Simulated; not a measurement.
Elements on the sites of an ideal zinc blende lattice, at a guessed lattice constant:

```yaml
crystal:
  lattice:
    - [2.60039, 2.60039, 5.20077]
    - [-2.60039, -2.60039, 5.20077]
    - [7.80116, -5.20077, 2.60039]
  atoms:
    - { symbol: B, position: [0.40000, 0.00000, 0.20000] }
    - { symbol: B, position: [0.30000, 0.50000, 0.40000] }
    - { symbol: B, position: [0.80000, 0.00000, 0.40000] }
    - { symbol: B, position: [0.90000, 0.50000, 0.20000] }
    - { symbol: Al, position: [0.50000, 0.50000, 0.00000] }
    - { symbol: P, position: [0.57500, 0.87500, 0.60000] }
    - { symbol: P, position: [0.47500, 0.37500, 0.80000] }
    - { symbol: P, position: [0.97500, 0.87500, 0.80000] }
    - { symbol: P, position: [0.37500, 0.87500, 0.00000] }
    - { symbol: P, position: [0.77500, 0.87500, 0.20000] }
    - { symbol: P, position: [0.67500, 0.37500, 0.40000] }
    - { symbol: P, position: [0.17500, 0.87500, 0.40000] }
    - { symbol: P, position: [0.07500, 0.37500, 0.60000] }
    - { symbol: P, position: [0.87500, 0.37500, 0.00000] }
    - { symbol: P, position: [0.27500, 0.37500, 0.20000] }
    - { symbol: Tl, position: [0.20000, 0.00000, 0.60000] }
    - { symbol: Tl, position: [0.10000, 0.50000, 0.80000] }
    - { symbol: Tl, position: [0.60000, 0.00000, 0.80000] }
    - { symbol: Tl, position: [0.00000, 0.00000, 0.00000] }
    - { symbol: Tl, position: [0.70000, 0.50000, 0.60000] }
```

Cell and atoms were relaxed without symmetry on coarser meshes and computed once more. All numbers below come from an electronic-structure code, DFT r2SCAN, scalar-relativistic, plane waves, PAW.

Settings: cutoff 500 eV, Γ-centred mesh 5×6×4 on the computed 20-atom cell, Gaussian smearing of 0.10 eV; no spin polarisation.

The relaxation ran on 2×2×2 (shifted) and then 4×4×2 k points with a smearing of 0.1 eV, from sites shaken by 0.02 Å.

**Question.** What does the relaxation give?

**Answer.** A volume of 19.16 Å³/atom and no gap on the mesh. It lies 0.11 eV/atom above the elements' standard states (static lattices, no corrections for gases). The atoms leave their sites by 0.42 Å (root mean square) and 0.60 Å at most, and the cell stretches by up to 4.4 % at fixed volume.

```xyz
20
Lattice="2.6190 2.6028 5.2540 -2.6021 -2.6160 5.2522 8.2977 -5.6830 2.6456" Properties=species:S:1:pos:R:3 pbc="T T T"
B     0.2461   -2.8511    7.7589
B     2.5891   -2.5932    5.1325
B     2.6329   -2.6386   10.3814
B     2.8695   -0.2648    7.7660
Al    0.2844   -0.2761    5.2581
P     3.8954   -3.9029    9.5462
P     7.0390   -4.4316    7.0342
P     4.2668   -6.8925    6.9449
P    -0.8921   -1.5696    6.7876
P     1.7000   -1.7008    8.8563
P     3.8330   -1.2119    6.2634
P     1.1757   -3.8052    6.2440
P     3.8623   -3.8553    4.3001
P     1.5909    0.8846    6.7920
P     1.5888   -1.5876    3.6788
Tl    2.5933   -5.2073    7.8081
Tl    5.6318   -5.6123    5.2415
Tl    8.2217   -3.0416    5.2348
Tl    0.2815   -0.2736   10.4205
Tl    5.2986   -2.6799    7.8018
```

Spin-orbit coupling is left out, which matters for the bands of heavy elements.

Cost: 2 runs of about 8.4 core-minutes in all (earlier runs that led there not counted), on Intel Xeon 6975P-C (Granite Rapids) (shared hosts).